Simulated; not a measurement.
## Property card of a BN sheet

The cell was found from a structure generator's guess, not taken from experiment.

The calculation used DFT PBE, scalar-relativistic, plane waves, PAW. Cutoff 420 eV; k points 12×12×1 on the computed 2-atom cell (Γ-centred); Gaussian smearing, width 0.02 eV; no spin polarisation.

The sheet is periodic along a and b; c holds vacuum.

```xyz
2
Lattice="2.5121 -0.0042 0.0000 -1.2524 2.1776 0.0000 0.0000 0.0000 23.9016" Properties=species:S:1:pos:R:3 pbc="T T F"
B     1.2515    2.1616    7.5000
N     1.2491    0.7113    7.5000
```

Energies over the elements count from the elements' standard structures at the same level (N₂ as a molecule), with no fitted energy shifts.

```
Layer group                                                : p-6m2 (No. 78)
In-plane cell                                              : a = 2.512 Å, b = 2.512 Å, γ = 120.0°
Area per atom                                              : 2.73 Å²
Thickness between the outermost nuclei                     : 0.00 Å
Formation energy                                           : −1.250 eV/atom
Band gap over mesh and path                                : 4.67 eV
Löwdin character of the top 1 eV of the valence band       : N 2p 88 %, B 2p 11 %
Löwdin character of the lowest 1 eV of the conduction band : B 2p 66 %, N 2p 9 %, unprojected 21 %
Bader charges (e)                                          : B1 2.22, N2 -2.22
```

Levels along Γ–M–K–Γ, in eV from a zero inside the gap, sorted by energy at each point. Points in fractions of the primitive reciprocal vectors: Γ (0.000 0.000 0.000), M (0.500 0.000 0.000), K (0.333 0.333 0.000).
```json
{"point": "Γ", "k (1/Å, with 2π)": "0.000", "band 2": "-7.53", "band 3": "-3.68", "band 4": "-3.68", "band 5": "2.36", "band 6": "3.25", "band 7": "3.93"}
{"point": "-", "k (1/Å, with 2π)": "0.722", "band 2": "-7.42", "band 3": "-5.98", "band 4": "-5.29", "band 5": "4.30", "band 6": "5.01", "band 7": "5.90"}
{"point": "M", "k (1/Å, with 2π)": "1.444", "band 2": "-11.19", "band 3": "-6.46", "band 4": "-3.23", "band 5": "2.45", "band 6": "7.33", "band 7": "10.11"}
{"point": "-", "k (1/Å, with 2π)": "1.861", "band 2": "-10.87", "band 3": "-7.80", "band 4": "-2.87", "band 5": "2.49", "band 6": "9.18", "band 7": "10.67"}
{"point": "K", "k (1/Å, with 2π)": "2.278", "band 2": "-10.19", "band 3": "-9.49", "band 4": "-2.33", "band 5": "2.33", "band 6": "10.02", "band 7": "10.95"}
{"point": "-", "k (1/Å, with 2π)": "3.111", "band 2": "-7.84", "band 3": "-6.25", "band 4": "-5.50", "band 5": "4.97", "band 6": "5.29", "band 7": "6.37"}
{"point": "Γ", "k (1/Å, with 2π)": "3.945", "band 2": "-7.53", "band 3": "-3.68", "band 4": "-3.68", "band 5": "2.36", "band 6": "3.25", "band 7": "3.93"}
```

The last run used a 12×12×1 mesh for its 2-atom cell and Gaussian smearing of 0.02 eV. Kohn–Sham gaps at this level usually fall short of measured ones.

One of the runs behind this, the PBE single point (2 atoms in its input), took 51 s of wall time on one thread of Intel Xeon 6975P-C (Granite Rapids), with a peak memory of 0.42 GiB. Command: `dft run input.yaml --threads 1 --pin off --max-ram 2048MiB --backend cpu --events-out ev --progress --plain --runs-dir out`. The host was shared with other jobs. The program was a development build.
